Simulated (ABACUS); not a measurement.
TiP:

```xyz
2
Lattice="0.0000 2.7753 2.7753 2.7753 0.0000 2.7753 2.7753 2.7753 0.0000" Properties=species:S:1:pos:R:3 pbc="T T T"
Ti    2.7753    2.7753    2.7753
P     1.3877    1.3877    1.3877
```

The cell was built by a generator and needn't be a form met in nature.

Base run:

| Quantity | Value |
| --- | --- |
| Program | ABACUS 3.10.1 |
| Functional | SCAN |
| Potentials or basis | SG15 ONCV 1.2 PBE |
| Cutoff | 1143 eV |
| Density cutoff | 4572 eV |
| Basis | plane waves |
| k mesh | 6 × 6 × 6 |
| Occupations | fermi-dirac, width 0.05 eV |
| Spin | no spin polarisation |

Its results: band gap on the k mesh none (metal or under the smearing width); pressure -1.3 GPa.

Task: The run is repeated on the same cell with these changes: functional from SCAN to LDA. What comes out?

Result: Band gap on the k mesh none (metal or under the smearing width); pressure -4.2 GPa.

Caveats: the potentials were made for another functional, which shifts forces and pressure.

Not every run made on this cell is shown here.

Wall times with 2 atoms in the input: LDA band structure, 14 s; SCAN band structure, 47 s. They ran on 4 MPI ranks of AMD EPYC 7571. Launch command: `OMP_NUM_THREADS=1 mpirun -np 4 abacus > log`. This isn't a like-for-like benchmark. The hosts were shared with other jobs, which can slow a run.
